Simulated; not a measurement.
This input for HfC (WC-type structure) was spoiled on purpose:

```yaml
crystal:
  lattice:
    - [3.228348148357, 0.0, 0.0]
    - [-1.614174074178, 2.795831508737, 0.0]
    - [0.0, 0.0, 2.8990069144]
  atoms:
    - { symbol: Hf, position: [-3.700743415525e-17, 0.0, 0.0], spin: 2.0 }
    - { symbol: C, position: [0.6666666666667, 0.3333333333333, 0.5] }
basis:
  ecutwfc: 500
  ecutrho_ratio: 4
kpoints:
  mp_grid: { grid: [12, 12, 12] }
hamiltonian:
  xc: r2scan
scf:
  occupations: { method: gaussian, width: 0.05 }
  max_iter: 80
output:
  forces: true
  stress: true
```

Launched as:
```sh
dft run input.yaml --threads 2 --pin off --max-ram 2662MiB --backend cpu --events-out ev --progress --plain --runs-dir out
```

Question: What is wrong with it?

Answer: A moment without spin polarisation. Against the sound input: crystal.atoms[0].spin: 2.0 (the cap on iterations is only a precaution).

What the program printed:

```
Error: inconsistent input (magnetization.spin_polarized): false but per-atom `spin:`, `per_species`, `initial_magnetization`, `magnetic_field`, or `spin_locking` is set
```

The input was refused before any iteration. Run time: 0.02 s on 2 threads of Arm Neoverse V2, with other jobs on the host, peak memory 0.03 GiB. The run before the change (r²SCAN, 500 eV, 12×12×12 mesh) gave:

| run | P (GPa) | gap on the mesh (eV) | cell moment (μB) | largest force component (eV/Å) |
| --- | --- | --- | --- | --- |
| sound | 0.0 | metal | – | 0.000 |

The structure was built from a prototype; whether the compound forms in it isn't claimed.

Of that run: A displaced or strained copy of the relaxed cell lay 1.4 meV/atom lower, so the structure isn't a true minimum at this level, unless the mesh, which matters in a metal, makes it so.
